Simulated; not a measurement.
## Notes on Ba₂Cu₃Br₂O₄

```
Ba Cu O Br
1.0
    -0.04312    5.75327    0.14660
     5.63601   -0.04312    0.04824
     2.73608    2.67162   -7.00211
Ba Cu O Br
2 3 4 2
Direct
  0.35977 0.35804 0.27440
  0.64597 0.63575 0.71716
  0.49861 0.00286 0.00191
  0.00384 0.49773 0.99601
  0.99613 0.00490 0.99740
  0.25611 0.25407 0.99878
  0.25329 0.75078 0.00234
  0.74381 0.74604 0.00595
  0.75047 0.25575 0.99971
  0.75289 0.24133 0.50240
  0.24330 0.74378 0.50568
```

The numbers come from plane-wave PAW DFT: PBE, with U = 6.0 eV and J = 0.48 eV on Cu d (all-electron-ortho-atomic projectors), collinear spin, 420 eV, 4×4×3 (shifted by 0.5, 0, 0 steps) k points, fermi-dirac occupations (width 0.1 eV). Nothing was relaxed.

Magnetic state (reached from a saved solution, and it need not be the lowest): Cu3 down, Cu4 up, Cu5 up.

**Question.** Metal or insulator?

**Answer.** Counting bands on this mesh leaves a gap of 0.27 eV, but it is narrow, so a finer mesh and a narrower smearing would have to settle it.

**Question.** Which element gives electrons and which takes them?

**Answer.** Bader charges in e: Ba +1.53, Cu +0.99, Br -0.76, O -1.13. In the mean Ba gives up most and O takes most.

**Question.** Is the cell too large or too small?

**Answer.** The pressure is -1.6 GPa (compression positive), so with the atoms held at these fractions the cell would first shrink; the forces are large, so a full relaxation may end otherwise. The principal stresses -3.9, -1.6, 0.7 GPa differ, so its shape would change too.

**Question.** Describe some of the short contacts.

**Answer.** Cu–O at 1.97 Å: least valence density 0.60 e/Å³ and ELF 0.20 there. Ba–O at 2.68 Å: least valence density 0.23 e/Å³ and ELF 0.12 there. Ba–Br at 3.19 Å: least valence density 0.16 e/Å³ and ELF 0.13 there. These are pseudo-fields; inside the PAW spheres they differ from the all-electron ones.

Origin: a cell with some sites substituted, so it need not be a known compound. Caveats: the gap is not wide against the smearing.

The run behind this (11 atoms in its input) took 1.9 min of wall time on 2 threads (processor not recorded). The program was a development build.
